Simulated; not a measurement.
The calculation used DFT PBE, scalar-relativistic, plane waves, PAW. Several structures of ZrNbSe3 were relaxed, and the powder pattern of one of them was computed from 10° to 70° in 2θ (λ = 1.5406 Å; lines under 1 % are left out).

Cu Kα1 powder pattern (kinematic, no thermal factors).
2θ (°) (relative intensity): 17.77 (23), 25.23 (33), 31.02 (61), 35.98 (100), 40.40 (11), 44.45 (14), 51.79 (69), 55.19 (5), 58.45 (6), 61.61 (25), 64.67 (23), 67.66 (2)

**Question.** Which structure gives it?
A.

```
Zr Nb Se
1.0
     4.73029    0.00000    0.00000
     0.00000    4.73029    0.00000
     0.00000    0.00000    5.63462
Zr Nb Se
1 1 3
Cartesian
  0.0000 0.0000 2.8173
  2.3651 2.3651 0.0000
  0.0000 2.3651 3.8721
  2.3651 0.0000 1.7625
  0.0000 0.0000 0.0000
```

B.

```
Zr Nb Se
1.0
     5.78466    0.00000    0.00000
     0.00000    5.78466    0.00000
     0.00000    0.00000    6.82426
Zr Nb Se
2 2 6
Direct
  0.50000 0.50000 0.00000
  0.00000 0.00000 0.00000
  0.50000 0.00000 0.29865
  0.00000 0.50000 0.70135
  0.25000 0.25000 0.50000
  0.25000 0.75000 0.50000
  0.75000 0.75000 0.50000
  0.75000 0.25000 0.50000
  0.50000 0.00000 0.92250
  0.00000 0.50000 0.07750
```

C.

```
Zr Nb Se
1.0
     4.98876    0.00000    0.00000
     0.00000    4.98876    0.00000
     0.00000    0.00000    4.98876
Zr Nb Se
1 1 3
Direct
  0.50000 0.50000 0.50000
  0.00000 0.00000 0.00000
  0.50000 0.00000 0.00000
  0.00000 0.00000 0.50000
  0.00000 0.50000 0.00000
```

D.

```
Zr Nb Se
1.0
     4.14155    0.00000    0.00000
    -2.07077    3.58669    0.00000
     0.00000    0.00000    8.46048
Zr Nb Se
1 1 3
Cartesian
  0.0000 0.0000 0.0000
  0.0000 2.3911 4.2302
  0.0000 2.3911 1.5328
  0.0000 2.3911 6.9276
  2.0708 1.1956 4.2302
```

**Answer.** C. Its strongest line, at 2θ = 35.98°, has d = λ/(2 sin θ) = 2.494 Å and is the (2 0 0) reflection of the conventional Pm-3m cell with a = 4.989 Å. The others have their strongest lines at 41.9° (A); 33.6° (B); 40.7° (D).

The cells needn't be stable.
